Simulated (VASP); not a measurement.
Crystal: SrTe.

```
CELL_PARAMETERS angstrom
0.00000 3.72483 3.72483
3.72483 0.00000 3.72483
3.72483 3.72483 0.00000
ATOMIC_POSITIONS crystal
Sr 0.00000 0.00000 0.00000
Te 0.25000 0.25000 0.25000
```

The cell was built by a generator and needn't be a form met in nature.

Base run:

- Program: VASP 6.6.1
- Functional: r2SCAN
- Potentials or basis: VASP PAW PBE potentials, release 64 (Sr_sv, Te)
- Cutoff: 520 eV
- k mesh: 4 × 4 × 4
- Occupations: gaussian, width 0.01 eV
- Spin: no spin polarisation

Its results: band gap on the k mesh 3.23 eV, indirect (least direct gap 3.36 eV); pressure 0.0 GPa.

The run is repeated on the same cell with these changes: functional from r2SCAN to HSE06. What comes out?

Band gap on the k mesh 3.53 eV, indirect (least direct gap 3.65 eV); pressure 0.0 GPa.

HSE06 gives the wider gap, since exact exchange removes part of the self-interaction.

Caveats: the PAW data sets were made with another functional, which shifts forces and pressure a little; spin-orbit coupling is left out, which moves the levels of the heavy elements.

A k mesh can miss the band edges.

Wall-clock times with 2 atoms in the input: r2SCAN single point, 47 s; HSE06 single point, 12 min. They ran on one MPI rank of Intel Xeon Platinum 8488C (Sapphire Rapids). Launch command: `mpirun -np 1 vasp_std > vasp.out`. The times give a sense of scale, and aren't a controlled comparison. The hosts were shared, so the times are rough.
